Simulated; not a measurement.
Input

```yaml
crystal:
  lattice:
    - [4.7167909205, 0.0, 0.0]
    - [-2.3583954603, 4.0848607615, 0.0]
    - [0.0, 0.0, 7.6905373844]
  atoms:
    - { symbol: K, position: [0.3333333333, 0.6666666667, 0.25] }
    - { symbol: K, position: [0.6666666667, 0.3333333333, 0.75] }
hamiltonian:
  xc: pbe
  pseudopotentials:
    kind: paw
    paw:
      K: "pseudopotentials/K.paw"
basis:
  ecutwfc: 420
  fft_grid_basis: typed
kpoints:
  mp_grid: { grid: [13, 13, 7], shift: [0, 0, 0] }
magnetization:
  spin_polarized: false
scf:
  occupations: { method: fermi_dirac, width: 0.1 }
```

Output

```
Engine: dft, x86_64-unknown-linux-gnu
Pseudopotentials: kind: paw
Pseudopotential: K, paw, valence charge 9, recommended cutoff 420 eV (normal) 
Functional definition: PBE
  parameter kappa = 0.804
  parameter beta = 0.06672455060314922
  exchange = pbe_x(kappa = kappa, mu = beta*pi^2/3)
  correlation = pbe_c(beta = beta)
Crystal: 2 atoms, lattice volume = 148.177 Å³
Basis set: ecut = 420 eV, 2875 PW (Γ)
Bands: 13, of which v1, the nominal top of the filled ones, is band 9 counted from 1 (8 counted from 0)
Symmetry: 24 space group operations
Space group: P63/mmc (ITA 194), of the structure as read, at distance tolerance 5.3e-5 Å
k-points: 84 of 1183
Non-local potential: K, projectors of the file, l = 0: 3, l = 1: 2, l = 2: 2
PAW form: soft (Blöchl's): semilocal exchange-correlation on the pseudo side does not see the compensation charge
PAW one-centre angular grid: K, 110 points (default); XC on 64 Gauss nodes
Initial density: superposition of atomic densities (neutral atoms: chi_scale 0, normalization atom), corrected by the library's trained network
Initial wavefunctions: pseudopotential atomic-orbital guess
Functional: x = pbe(κ = 0.804, μ = 0.2195149727645171), c = pbe(β = 0.06672455060314922)
SCF iter   1: F=—  HF=-3075.595055 eV  |F-HF|=—  |Δ(HF+E_count)|=         —  Δρ=3.33e-4  dr2=2.09e-4  ethr=1.77e-3  ⟨swp⟩=6.3  Hψ=7179  notcnv=0
SCF iter   2: F=—  HF=-3075.594143 eV  |F-HF|=—  |Δ(HF+E_count)|=   9.12e-4  Δρ=2.49e-4  dr2=1.66e-4  ethr=1.16e-6  ⟨swp⟩=2.0  Hψ=2520  notcnv=0
SCF iter   3: F=—  HF=-3075.594252 eV  |F-HF|=—  |Δ(HF+E_count)|=   1.10e-4  Δρ=1.33e-4  dr2=4.39e-5  ethr=9.22e-7  ⟨swp⟩=2.0  Hψ=1690  notcnv=0
SCF iter   4: F=—  HF=-3075.594275 eV  |F-HF|=—  |Δ(HF+E_count)|=   2.22e-5  Δρ=1.19e-4  dr2=2.17e-5  ethr=2.44e-7  ⟨swp⟩=2.8  Hψ=1779  notcnv=0
SCF iter   5: F=—  HF=-3075.594272 eV  |F-HF|=—  |Δ(HF+E_count)|=   2.89e-6  Δρ=1.84e-5  dr2=1.19e-6  ethr=1.21e-7  ⟨swp⟩=2.8  Hψ=2013  notcnv=0
SCF iter   6: F=-3075.594272 eV  HF=-3075.594272 eV  |F-HF|=1.06e-9  |Δ(HF+E_count)|=   5.62e-8  Δρ=6.80e-6  dr2=6.54e-8  ethr=5.56e-10  ⟨swp⟩=1.0  Hψ=3286  notcnv=0
SCF 1 converged in 6 iterations: F = -3075.594272 eV  dr2 = 6.54e-8
SCF converged after 6 iterations
Free energy (F): -3075.594272 eV
Harris-Foulkes:  -3075.594272 eV  (|F-HF|=1.06e-9)
Internal energy: -3075.542002 eV  (E = F + TS)
E sigma→0 (E₀):  -3075.568137 eV
Entropy (-TS):   -0.052270 eV (-26.135 meV/atom)
Fermi energy:    1.733646 eV
--- Per-component energies (eV) ---
  E_band       = -286.202553
  E_kinetic    = 504.438038
  E_local      = -1512.501813  (includes V_loc(G=0)·N_el)
  E_nonlocal   = 25.865741
  E_hartree    = 539.940685
  E_xc         = -267.527640
  E_vxc        = -326.094562  (∫ρ·V_xc dr)
  E_paw        = -1563.693832  (= ΣΔE_a)
  E_vpaw       = -57.790156  (= ΣTr[D̂ρ^β])
  E_aug_tail   = -0.000006  (compensation charges beyond the density's cutoff)
  E_ewald      = -802.063176
  E_smearing   = -0.052270  (= −TS)
  E_closure    = 0.000000  (closes the sum)
  Σ components = -3075.594272   (vs F -3075.594272, Δ=0.00e0)
```

Time and hardware: the run behind this (2 atoms in its input) took 15 s (wall time) on one thread (processor not recorded). The program was a development build.
